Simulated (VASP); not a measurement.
Runs of VASP 6.6.1 on NiP. Symmetry: F-43m, No. 216, cubic system. The conventional cell has a = 5.035 Å, b = 5.035 Å, c = 5.035 Å, α = 90.00°, β = 90.00°, γ = 90.00°. Around Ni (site symmetry -43m) lie 4 P at 2.18 Å. Around P (site symmetry -43m) lie 4 Ni at 2.18 Å. The cell was built by a generator and needn't be a form met in nature.

```csv
task,level,potentials or basis,spin,U,cell,cutoff (eV),smearing,gap on the mesh (eV),pressure (GPa),moment (μB),relaxed volume (Å³/atom)
relaxation of cell and atoms,PBE,"VASP PAW PBE potentials, release 64 (Ni, P)","collinear, ferromagnetic start",-,relaxed,600,gaussian 0.05 eV,none,0.0,0.00,(b)
core levels,r2SCAN+U,"VASP PAW PBE potentials, release 64 (Ni, P_h)","collinear, zero start",Ni d U = 3.5 eV,as given,900,gaussian 0.1 eV,none,-6.3,0.00,-
relaxation of cell and atoms,revPBE+D3+U,"VASP PAW PBE potentials, release 64 (Ni, P)","collinear, ferromagnetic start",Ni d U = 8 eV,relaxed,600,gaussian 0.05 eV,none,-0.1,0.00,14.17
single point,PBE,"VASP PAW PBE potentials, release 64 (Ni, P)","collinear, ferromagnetic start",-,as given,520,fermi-dirac 0.05 eV,none,(a),0.00,-
relaxation of cell and atoms,RPBE,"VASP PAW PBE potentials, release 64 (Ni, P)","collinear, ferromagnetic start",-,relaxed,600,gaussian 0.05 eV,none,0.0,0.00,16.39
```

Alike in all rows: k mesh 9 × 9 × 9.

Question: Estimate the missing entries.

Answer: (a) 0.3; (b) 15.99.

Caveats: the PAW data sets were made with another functional, which shifts forces and pressure a little (some runs); the U is typed as a test and isn't derived for this compound (some runs); pairwise dispersion overbinds metals, which lowers pressure and volume (some runs).

A gap of «none» marks a metal or a gap under the smearing width.

Timing: 5 timed runs behind this (inputs of 2 atoms) needed 39 s to 3.1 min of wall time each (median 74 s), on one MPI rank of Intel Xeon Platinum 8488C (Sapphire Rapids). Of these: PBE single point, 39 s; PBE cell relaxation, 58 s; RPBE cell relaxation, 74 s; revPBE+D3+U cell relaxation, 79 s. Launch command: `mpirun -np 1 vasp_std > vasp.out`. This isn't a like-for-like benchmark. The hosts were shared with other jobs, which can slow a run.
